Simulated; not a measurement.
Theory: DFT PBE, scalar-relativistic, plane waves, PAW. All cells share a 420 eV cutoff and Γ-centred k meshes spaced at most about 0.3 Å⁻¹ (about 0.25 or finer for metals, 2π included). No spin polarisation.

These are static total energies at zero pressure.

Compare these two cells of AlGa3Sb4, each relaxed at this level.

A.

```yaml
crystal:
  lattice:
    - [4.38172, 0.00000, 0.00000]
    - [-2.19086, 3.79468, 0.00000]
    - [0.00000, 0.00000, 14.44171]
  atoms:
    - { symbol: Al, position: [0.33333, 0.66667, 0.49980] }
    - { symbol: Ga, position: [0.66667, 0.33333, 0.25009] }
    - { symbol: Ga, position: [0.66667, 0.33333, 0.75058] }
    - { symbol: Ga, position: [0.33333, 0.66667, 0.00023] }
    - { symbol: Sb, position: [0.66667, 0.33333, 0.43709] }
    - { symbol: Sb, position: [0.66667, 0.33333, 0.93744] }
    - { symbol: Sb, position: [0.33333, 0.66667, 0.18724] }
    - { symbol: Sb, position: [0.33333, 0.66667, 0.68735] }
```

B.

```yaml
crystal:
  lattice:
    - [6.21643, 0.00000, 0.00000]
    - [0.00000, 6.21643, 0.00000]
    - [0.00000, 0.00000, 6.21643]
  atoms:
    - { symbol: Al, position: [0.50000, 0.50000, 0.50000] }
    - { symbol: Ga, position: [0.50000, 0.00000, 0.00000] }
    - { symbol: Ga, position: [0.00000, 0.50000, 0.00000] }
    - { symbol: Ga, position: [0.00000, 0.00000, 0.50000] }
    - { symbol: Sb, position: [0.75009, 0.75009, 0.24991] }
    - { symbol: Sb, position: [0.75009, 0.24991, 0.75009] }
    - { symbol: Sb, position: [0.24991, 0.75009, 0.75009] }
    - { symbol: Sb, position: [0.24991, 0.24991, 0.24991] }
```

Question: Which form is favoured at zero pressure, and by what margin per atom?

Answer: B is lower, by 10 meV/atom. A has Al and Ga ordered on wurtzite sites, space group P3m1 (No. 156), 30.0 Å³/atom and no gap on its mesh; B has Al and Ga ordered on zinc blende sites, space group P-43m (No. 215), 30.0 Å³/atom and a gap of 0.05 eV. Counting Sb atoms around Al and Ga (those within 1.25 times the shortest such distance or 1.15 times the sum of covalent radii), A and B both have Al 4, Ga 4. Both come from invented guesses.

The k mesh leaves some 4 meV/atom of noise in the energy of each metallic cell. Spin–orbit coupling, which can matter for Sb, is left out. The zero gap of P3m1 may come from the functional, which often closes small gaps. Cells relaxed within their symmetry can be saddle points.

The zinc blende form is favoured by a small margin, as expected for an alloy of AlSb and GaSb, which both adopt that structure. Volume and nearest-neighbour coordination are the same in both cells, so the preference must come from subtler effects. In weakly polar, largely covalent antimonides, the all-staggered bonds of zinc blende usually win over wurtzite, whose partly eclipsed bonds gain too little electrostatic energy to compensate.

The margin isn't a pure stacking energy, however. In B every Sb binds one Al and three Ga, whereas A gathers Al into whole layers and so has mixed Sb environments. Because Al and Ga are so similar in size here, this ordering contribution is probably small.

B's gap of 0.05 eV is far too small for an alloy of two semiconductors with clearly open gaps. The likely cause is PBE placing the s-like conduction-band minimum too low relative to the Sb p valence states. The comparison doesn't show whether either ordered form would survive against the random alloy.
